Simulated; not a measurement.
An added N started as a split pair with an Al atom in zincblende AlAs, 65 atoms, charge 0

All numbers come from an electronic-structure code (PAW, plane waves, no spin–orbit coupling) at the single k point (¼, ¼, ¼) without its symmetry partners. The atoms were relaxed with PBEsol in a fixed cell; other functionals are single points on those atoms unless said otherwise. The valence top and gap of the host come from its small cell on a dense mesh, with the band extrema sought between the mesh points, lined up by the mean potential, PBEsol gap 1.34 eV, HSE06 gap 2.09 eV.

Cell: a = 11.348 Å, b = 11.348 Å, c = 11.348 Å, α = 90.00°, β = 90.00°, γ = 90.00°.

Nearest atoms after relaxation, from the placed atom (for vacancies from the middle of the vacant sites): Al at 1.83 Å, As at 1.87 Å, Al at 1.88 Å, As at 3.34 Å, As at 3.34 Å, As at 3.38 Å, As at 3.38 Å, Al at 3.52 Å.

Chemical potentials μ are those of reference phases of the elements at zero temperature by the same functional (the usual solids, diamond for C, grey Sn, and the molecules H2, N2, O2, F2, Cl2, Br2 and S8).

```
functional  E(defect) − E(host) − Σ nμ + q·E_VBM (eV)  monopole (eV)  alignment (eV)  formation energy at E_F = VBM (eV)  moment (μB)            wall time, shared host
    PBEsol                                       2.15           0.00            0.00                                2.15          1.0  42 s on NVIDIA H100 (relaxation)
     HSE06                                       2.74           0.00            0.00                                2.74          1.0            2.1 min on NVIDIA H100
```

HSE06 one-electron levels near the gap (the ten most localised at most), from the host's valence top:

| level (eV) | spin | filling | atoms sharing it | element of the atom with most weight |
| --- | --- | --- | --- | --- |
| -0.24 | up | 1.00 | 47.7 | spread |
| -0.23 | down | 1.00 | 47.8 | spread |
| -0.19 | down | 1.00 | 52.3 | spread |
| -0.13 | up | 1.00 | 43.8 | spread |
| 0.15 | up | 1.00 | 6.8 | As |
| 0.22 | down | 1.00 | 6.5 | As |
| 0.94 | down | 0.00 | 6.0 | N |

All elements are taken at their own reference at once; growth conditions shift these energies, within the limits that competing phases set.

One k point and a cell of this size can leave errors of several tenths of an eV in such numbers.
